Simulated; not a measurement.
All numbers below come from DFT PBE, scalar-relativistic, plane waves, PAW. All cells share a 420 eV cutoff and Γ-centred k meshes spaced at most about 0.3 Å⁻¹ (about 0.25 or finer for metals, 2π included). No spin polarisation.

Temperature and zero-point effects are left out.

Two forms of MgSn2N2 were relaxed alike.

A.

```yaml
crystal:
  lattice:
    - [3.36827, 0.00000, 0.00000]
    - [0.00000, 3.36827, 0.00000]
    - [0.00000, 0.00000, 8.18309]
  atoms:
    - { symbol: Mg, position: [0.50000, 0.50000, 0.00000] }
    - { symbol: Sn, position: [0.00000, 0.00000, 0.69322] }
    - { symbol: Sn, position: [0.00000, 0.00000, 0.30678] }
    - { symbol: N, position: [0.00000, 0.50000, 0.15096] }
    - { symbol: N, position: [0.50000, 0.00000, 0.84904] }
```

B.

```yaml
crystal:
  lattice:
    - [3.25684, 0.00000, 0.00000]
    - [-1.62842, 2.82050, 0.00000]
    - [0.00000, 0.00000, 9.12007]
  atoms:
    - { symbol: Mg, position: [0.00000, 0.00000, 0.00000] }
    - { symbol: Sn, position: [0.66667, 0.33333, 0.28763] }
    - { symbol: Sn, position: [0.33333, 0.66667, 0.71237] }
    - { symbol: N, position: [0.33333, 0.66667, 0.14485] }
    - { symbol: N, position: [0.66667, 0.33333, 0.85515] }
```

Problem. Which is lower in energy, and by how much?

Solution. B is lower, by 84 meV/atom. A has space group P-4m2 (No. 115), 18.6 Å³/atom and no gap on its mesh; B has space group P-3m1 (No. 164), 16.8 Å³/atom and a gap of 0.89 eV. Counting N atoms around Mg and Sn (those within 1.25 times the shortest such distance or 1.15 times the sum of covalent radii), A has Mg 4, Sn 2 and B has Mg 6, Sn 3. In A, Mg is surrounded by 4 N at 2.09 Å; around Sn lie 2 N at 2.11 Å; N is surrounded by 2 Mg at 2.09 Å and 2 Sn at 2.11 Å. In B, Mg has 6 N at 2.30 Å; Sn has 3 N at 2.29 Å; N has 3 Sn at 2.29 Å and 3 Mg at 2.30 Å. Origin: A, reached from a Materials Project cell; B, invented.

Weakly bound directions are ill-defined at this level, which has no dispersion term (P-3m1), and this can change margins and order among such cells. Kohn–Sham gaps at this level usually fall short of measured ones. The zero gap of P-4m2 may come from the functional, which often closes small gaps. Cells relaxed within their symmetry can be saddle points.

The preference for B goes with higher coordination and denser packing: Mg goes from four to six N neighbours and Sn from two to three, while the individual bonds lengthen, as expected when each N shares its bonding among more cations. Charge balance with Mg(II) and nitride makes tin formally Sn(II), whose 5s² pair favours one-sided coordination. The threefold site in B, with all its N on one side, suits this well, and the lone pair probably points into the space between the layers. In A, tin has only two close N neighbours, so the lower energy of B plausibly reflects better saturated Sn–N bonding together with a gain in electrostatic energy from sixfold Mg.

The difference in gap fits the same picture. Tin atoms face each other directly across the interlayer space in A but are staggered in B, which suggests that stronger Sn–Sn overlap broadens the 5s and 5p states in A. The comparison doesn't establish that B would resist decomposition, for instance by disproportionation into a Sn(IV) nitride and metallic tin.
